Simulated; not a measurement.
# What DFT gives for Sb₂Os

```xyz
6
Lattice="-3.2190 3.2898 2.8247 3.2182 -3.3145 2.8516 3.1143 3.2098 -2.8524" Properties=species:S:1:pos:R:3 pbc="T T T"
Sb    1.0098    4.3823    0.1661
Sb    2.0797    1.0081    0.1969
Sb    2.2198   -1.3102    2.8170
Sb    1.0827    1.9746    2.9221
Os    3.0686    3.2042   -1.5667
Os   -0.0024    0.0249    4.2900
```

Method: PBE, no spin polarisation; PAW, plane waves to 420 eV, 4×4×4 (shifted by 0.5, 0, 0.5 steps) mesh, fermi-dirac occupations (width 0.1 eV), atoms fixed.

(1) What is the formation energy?

(2) Is the cell too large or too small?

(3) Is there a gap?

(4) Where is the largest force?

Origin: a cell with some sites substituted, so it need not be a known compound. Caveats: the k mesh is coarse if the cell is a metal; atoms or cell far from equilibrium.

## Answers

(1) 0.56 eV an atom against the elements' usual phases (free molecules for gases, crystals otherwise, with no correction for O₂ or N₂), so at this geometry it isn't bound against them. Relaxing would lower it.

(2) The pressure is 17.7 GPa (compression positive), so with the atoms held at these fractions the cell would first expand; the forces are large, so a full relaxation may end otherwise. The principal stresses 11.7, 15.8, 25.5 GPa differ, so its shape would change too.

(3) It is a metal, with about 3.1 states/eV a cell as the mean within 0.25 eV of the Fermi level, mostly Os d (47 %), Sb p (32 %) and Sb s (13 %).

(4) The largest is on Os5: 3.41 eV/Å, components (-0.12, -0.39, 3.39). It makes 126° with the line to a nearest neighbour, Sb3 at 2.59 Å.

Time and hardware: the run behind this (6 atoms in its input) needed 25 s on 2 threads (processor not recorded). The program was a development build.
